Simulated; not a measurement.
A crystal relaxed with r2SCAN in a plane-wave code has space group R3m:H (No. 160) and a = 4.347 Å, c = 42.525 Å.

| atom | site | x | y | z |
| --- | --- | --- | --- | --- |
| Al | 3a | 0.0000 | 0.0000 | 0.0001 |
| Ga | 3a | 0.6667 | 0.3333 | 0.0836 |
| Ga | 3a | 0.3333 | 0.6667 | 0.1667 |
| Ga | 3a | 0.0000 | 0.0000 | 0.2497 |
| Xx | 3a | 0.6667 | 0.3333 | 0.0211 |
| Xx | 3a | 0.3333 | 0.6667 | 0.1043 |
| Xx | 3a | 0.0000 | 0.0000 | 0.1873 |
| Xx | 3a | 0.6667 | 0.3333 | 0.2705 |

The r2SCAN gap is indirect, 0.560 eV (k = (-0.003, 0, 0.003) to Γ), below the direct gap of 0.560 eV at Γ. Least and direct gap differ so little that the kind isn't settled. HSE06 gives a direct gap of 0.89 eV at Γ. Meshes: r2SCAN 8×8×8, HSE06 4×4×4.

Q: Which element is Xx?
A. N
B. P
C. Sb
D. V

A: C. Xx is Sb: AlGa3Sb4 as one 8-atom ordering (R3m) on the zincblende lattice. Al is surrounded by 4 Sb at 2.66–2.68 Å; Ga is surrounded by 4 Sb at 2.66 Å; Ga is surrounded by 4 Sb at 2.65–2.66 Å; Sb is surrounded by 1 Ga at 2.66 Å and 3 Al at 2.66 Å; Sb is surrounded by 4 Ga at 2.65–2.66 Å; Sb is surrounded by 3 Ga at 2.66 Å and 1 Al at 2.68 Å.

The cell comes from a prototype generator: it can be a known phase or a hypothetical one. Spin polarisation is off.

Spin-orbit coupling is left out, which matters wherever the heavy atoms make up the band edges.

Where an edge lies off the special points, it is a point of the mesh or the k point where a search put PBE's edge or least direct gap, reused for the other functionals, whose own edges may lie a little apart.

Coordinates of k points refer to the reciprocal vectors of the primitive cell of the runs.

Timing: 6 timed runs behind this (inputs of 8 atoms) needed 64 s to 2.5 min of wall time each (median 92 s), on 2 threads of AMD EPYC 7R13 (Zen 3), plus one NVIDIA H100 GPU for 2 of the runs. Of these: r2SCAN single point, 64 s on 2 threads; PBE band structure, 71 s on 2 threads; HSE06 single point, 2 min on one NVIDIA H100 GPU, with 2 threads; r2SCAN relaxation, 2.5 min on 2 threads. The times give a sense of scale, and aren't a controlled comparison. The hosts were shared with other jobs. The program was a development build.
